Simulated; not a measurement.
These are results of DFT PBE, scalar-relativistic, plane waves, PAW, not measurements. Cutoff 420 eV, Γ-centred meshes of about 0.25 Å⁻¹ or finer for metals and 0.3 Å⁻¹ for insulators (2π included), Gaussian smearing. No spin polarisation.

All energies are static (0 K, no zero-point motion).

Two forms of Si3B2C2 were relaxed alike.

1.

```
Si B C
1.0
    -1.39035    1.86770    7.74711
     1.39035   -1.86770    7.74711
     1.39035    1.86770   -7.74711
Si B C
3 2 2
Direct
  0.72192 0.72192 0.00000
  0.27808 0.27808 0.00000
  0.00000 0.50000 0.50000
  0.44477 0.94477 0.50000
  0.55523 0.05523 0.50000
  0.39913 0.39913 0.00000
  0.60087 0.60087 0.00000
```

2.

```
Si B C
1.0
    -2.42861    2.69541    2.81749
     2.42861   -2.69541    2.81749
     2.42861    2.69541   -2.81749
Si B C
3 2 2
Direct
  0.00000 0.74607 0.74607
  0.00000 0.25393 0.25393
  0.50000 0.50000 0.00000
  0.69176 0.19176 0.50000
  0.30824 0.80824 0.50000
  0.27459 0.00000 0.27459
  0.72542 0.00000 0.72542
```

Question: Which is lower in energy, and by how much?

Answer: Cell 1 is lower, by 166 meV/atom. Cell 1 has space group Immm (No. 71), 11.5 Å³/atom and no gap on its mesh; cell 2 has space group Immm (No. 71), 10.5 Å³/atom and no gap. Counting B or Si atoms around C (for each partner element, those within 1.25 times its shortest distance or 1.15 times the sum of covalent radii, where it is the nearest in units of that sum or under 1.3), cell 1 has C 3 and cell 2 has C 4. Cell 1 holds Si–Si nets (shortest 2.49 Å) and B–B pairs (shortest 1.71 Å); cell 2 holds Si–Si chains (shortest 2.39 Å). The lower one is the more open, so pressure narrows the difference. Even the lower one lies +0.43 eV/atom against the reference forms of the elements (uncorrected), so neither is stable at this level. In cell 1, around Si on a site of symmetry mm2 lie 1 C at 1.88 Å and 4 Si at 2.49 Å; B is surrounded by 2 C at 1.56 Å, 1 B at 1.71 Å and 4 Si at 2.48 Å; C has 2 B at 1.56 Å, 1 Si at 1.88 Å and 2 Si at 2.44 Å; 1 more site not described. In cell 2, Si on a site of symmetry 2mm has 2 C at 1.93 Å, 2 B at 2.11 Å, 2 Si at 2.39–2.47 Å and 4 Si at 2.95–3.08 Å; B is surrounded by 2 C at 1.63 Å, 2 Si at 2.11 Å, 1 B at 2.16 Å and 2 Si at 2.66 Å; C is surrounded by 2 B at 1.63 Å, 2 Si at 1.93 Å, 1 C at 2.43 Å and 2 Si at 2.72 Å; 1 more site not described. Both come from trial cells of a structure search, whose lowest cell (I-4m2, 10.5 Å³/atom) lies 0.37 eV/atom below the lower of the two.

Trial moments fell under 0.15 μB along the way in Immm; another start might hold them. Cells relaxed within their symmetry can be saddle points. Some structure types and database cells were kept out of the candidates from the start, so a known form may be missing.

Wall times, where recorded: PBE single point (4 runs, 7 atoms), 26 to 60 s each on one thread; PBE cell relaxation (3 runs, 7 to 14 atoms), 87 s to 7.3 min each on 1 to 4 threads. They ran on Intel Xeon Platinum 8259CL (Skylake/Cascade Lake). Launch command of the longest: `dft run input.yaml --threads 1 --pin off --max-ram 2560MiB --backend cpu --events-out ev --progress --plain --runs-dir out`. The times give a sense of scale, and aren't a controlled comparison. The hosts were shared, and the program was a development build.
